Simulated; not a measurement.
# FeWClO4 with one atom moved — ⁵⁷Fe Mössbauer parameters

Cell: a Materials Project structure (computed, not necessarily an observed phase), relaxed with PBE at fixed cell and then changed (atom 2 (Fe) moved by 0.15 Å).

```
Fe W Cl O
1.0
     6.79976    0.00000    0.00000
     0.00000    6.79976    0.00000
     0.00000    0.00000    5.57694
Fe W Cl O
2 2 2 8
Direct
  0.00000 0.50000 0.26573
  0.49544 0.97848 0.73225
  0.00000 0.00000 0.00000
  0.50000 0.50000 0.00000
  0.00000 0.50000 0.66074
  0.50000 0.00000 0.33926
  0.21537 0.00000 0.81572
  0.50000 0.28463 0.81572
  0.00000 0.21537 0.18428
  0.00000 0.78463 0.18428
  0.28463 0.50000 0.18428
  0.50000 0.71537 0.81572
  0.78463 0.00000 0.81572
  0.71537 0.50000 0.18428
```

Atom numbers follow the list; atoms alike are taken as one site, whose name carries the number of the first.

Computed with an electronic-structure code: DFT, PBE, plane waves and PAW, scalar-relativistic, collinear spin, 420 eV cutoff, Γ-centred 3×3×4 k-points, Fermi–Dirac smearing 0.02 eV. Start moments as typed (μB): 5 on each Fe, none on the rest. The program fits them to the shells of the files, so those used differ somewhat.

Isomer shifts (against α-Fe) follow from the electron density at the nucleus, δ = α(ρ − ρ₀), with α = -0.366 mm s⁻¹ a₀³ and ρ₀ = 14904.00 a₀⁻³ from a line fitted to 10 measured compounds at this level of theory (rms miss 0.11 mm/s). ΔE_Q = ½eQV_zz(1 + η²/3)^½ with Q = 0.160 b for the 14.4 keV state. B_c is the Fermi-contact field along the atom's own moment; orbital and dipolar fields are not included.

Question: Where do the absorption lines lie when the magnetic splitting is averaged out (above the ordering temperature, with the gradients of this state)?

Answer: Fe1 (1 atom a cell): δ = 0.56, |ΔE_Q| = 0.35 mm/s, a doublet at 0.39 and 0.74 mm/s; Fe2 (1 atom a cell): δ = 0.53, |ΔE_Q| = 0.68 mm/s, a doublet at 0.19 and 0.87 mm/s. Sites whose lines lie closer than the usual line width (about 0.25 mm/s) merge into common lines in a spectrum.

Question: And the six lines of Fe1 from the contact field alone, leaving the quadrupole term aside?

Answer: With |B_c| = 32.0 T and nuclear moments 0.090604 and -0.15532 μN the lines lie at -4.60, -2.42, -0.25, 1.38, 3.55, 5.72 mm/s, in the ratio 3:2:1:1:2:3 for a powder. High-spin Fe(III) in oxides shows about 50 T, so a measured sextet would be far wider.

The moments were started parallel, and the run ended with some of them reversed. The program didn't check the stability of this electronic state in full, so a lower one may lie near. With these PAW files V_zz is typically within 2 to 3 % of all-electron values, but misses above 10 % occur on Fe. The atoms aren't relaxed after the move (largest force 1.5 eV/Å). The magnetic order is the one that the run reached from its start moments, not necessarily the measured one. Semilocal functionals underestimate the core's spin polarisation, so contact fields of ionic iron come out too small in magnitude.

Time and hardware: the run behind this (14 atoms in its input) took 73 s of wall time on 4 threads of Arm Neoverse V1, with a peak memory of 1.3 GiB. Launch command: `dft run input.yaml --threads 4 --pin off --max-ram 8192MiB --backend cpu --events-out ev --progress --plain --runs-dir out`. The host was shared, so the time is rough. The program was a development build.
